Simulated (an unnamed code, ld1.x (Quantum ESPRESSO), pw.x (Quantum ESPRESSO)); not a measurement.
# From atom to crystal: TM potential for phosphorus (P)

* Element: P
* Generator: ld1.x (Quantum ESPRESSO) 7.5
* Type: norm-conserving Troullier–Martins (Kleinman–Bylander form)
* Functional: PBEsol
* Relativity: scalar-relativistic
* Frozen core: [Ne]
* Valence charge: 5
* Reference configuration: 3s2 3p2 (charge +1)
* Partial waves: 3p (bound): rc 1.45 bohr; 3s (bound): rc 1.25 bohr
* Local potential: the s channel
* Core correction: a·sin(br)/r model core inside 0.70 bohr

Atomic tests: cutoffs needed: 45 Ry and 100 Ry (the cutoffs (Ry, on a coarse ladder) from which the occupation-weighted sum of valence levels, in a spherical-Bessel basis at the reference potential, stays within 10 and 1 mRy of its value at 400 Ry); ghost test: no extra level below or beside the all-electron valence levels (p, s, d, f tested) (spherical-Bessel basis up to 400 Ry, 20 bohr box); largest excitation error: +107 meV (all-electron minus pseudo) for 3s1 3p0, out of 7 test configurations.

Crystal test: fcc P in pw.x 7.5, no spin, 15³ k-points, Fermi–Dirac smearing 0.01 Ry, cutoffs 120/480 Ry. The reference is all-electron LAPW (unnamed code) with the same functional, mesh and smearing; V0 and B0 come from Birch–Murnaghan fits to the pressures at five volumes. Errors are pseudo minus all-electron; Δ is the rms difference of the E(V) curves that follow from these fits, minima aligned, over ±6 % about the mean V0. Mesh and smearing are coarse, so the numbers serve the comparison and aren't converged zero-temperature values; the lattice is a test structure that the element need not adopt.

All-electron: a0 = 3.827 Å (V0 = 14.01 Å³/atom), B0 = 103.0 GPa.

Task: How far does the potential miss the all-electron equation of state?

Result: mean pressure error (GPa): +13.65. The pressure does not cross zero within the volumes sampled, so no fit is given. This is a poor potential for the solid. The free energy does not fall steadily as the cutoff rises, most likely since the density grid, which shrinks with it, is too coarse for the model core; the lower cutoffs are not converged.

```
V (Å³/atom)  P all-electron (GPa)  P pseudo (GPa)
     13.391                  5.09           21.47
     13.744                  2.06           16.92
     14.096                 -0.60           12.89
     14.448                 -2.97            9.30
     14.801                 -5.09            6.13
```

Task: At the middle volume, how do free energy and pressure move when the wave cutoff is lowered (ecutrho kept at four times it)?

Result:

```tsv
cutoff (Ry)	shift of F (meV/atom)	shift of P (GPa)
54	+50.9	+2.05
72	+52.1	-1.03
96	+11.5	-0.08
```

Input at the middle volume:

```
&control
  calculation='scf', prefix='x', pseudo_dir='./', outdir='./tmp', tstress=.true., disk_io='low'
/
&system
  ibrav=0, nat=1, ntyp=1, ecutwfc=120, ecutrho=480, nbnd=9,
  occupations='smearing', smearing='fd', degauss=0.01
/
&electrons
  conv_thr=1e-09, mixing_beta=0.4, electron_maxstep=70
/
ATOMIC_SPECIES
P 1.0 P.UPF
CELL_PARAMETERS angstrom
  0.00000000 1.91729364 1.91729364
  1.91729364 0.00000000 1.91729364
  1.91729364 1.91729364 0.00000000
ATOMIC_POSITIONS crystal
P 0.0000 0.0000 0.0000
K_POINTS automatic
15 15 15 0 0 0
```

```bash
pw.x < P.scf.in > P.scf.out
```

Lines of the output:

```
Message from routine setup:
     using ibrav=0 with symmetry is DISCOURAGED, use correct ibrav instead
     lattice parameter (alat)  =       5.1239  a.u.
     unit-cell volume          =      95.1245 (a.u.)^3
     number of electrons       =         5.00
     number of Kohn-Sham states=            9
     kinetic-energy cutoff     =     120.0000  Ry
     charge density cutoff     =     480.0000  Ry
     scf convergence threshold =      1.0E-09
     Exchange-correlation= PBESOL
     number of k points=   120  Fermi-Dirac smearing, width (Ry)=  0.0100
     iteration #  1     ecut=   120.00 Ry     beta= 0.40
     total energy              =     -22.35759683 Ry
     estimated scf accuracy    <       0.05205471 Ry
     iteration #  2     ecut=   120.00 Ry     beta= 0.40
     total energy              =     -22.35188493 Ry
     estimated scf accuracy    <       0.01314912 Ry
     iteration #  3     ecut=   120.00 Ry     beta= 0.40
     total energy              =     -22.35323734 Ry
     estimated scf accuracy    <       0.00001516 Ry
     iteration #  4     ecut=   120.00 Ry     beta= 0.40
     total energy              =     -22.35324903 Ry
     estimated scf accuracy    <       0.00001053 Ry
     iteration #  5     ecut=   120.00 Ry     beta= 0.40
     total energy              =     -22.35325029 Ry
     estimated scf accuracy    <       0.00000006 Ry
     iteration #  6     ecut=   120.00 Ry     beta= 0.40
     total energy              =     -22.35325031 Ry
     estimated scf accuracy    <          5.9E-09 Ry
     iteration #  7     ecut=   120.00 Ry     beta= 0.40
     the Fermi energy is    11.7950 ev
!    total energy              =     -22.35325031 Ry
     estimated scf accuracy    <          1.2E-11 Ry
     smearing contrib. (-TS)   =      -0.00229260 Ry
     The total energy is F=E-TS. E is the sum of the following terms:
     one-electron contribution =       6.14291763 Ry
     hartree contribution      =       0.20327313 Ry
     xc contribution           =     -12.87924978 Ry
     ewald contribution        =     -15.81789869 Ry
     convergence has been achieved in   7 iterations
          total   stress  (Ry/bohr**3)                   (kbar)     P=      128.95
```

The run at the middle volume (120 k-points, 7 iterations) took about 22 s on one core of a shared host (Neoverse-V1, 32 threads, 247 GiB, load 13).
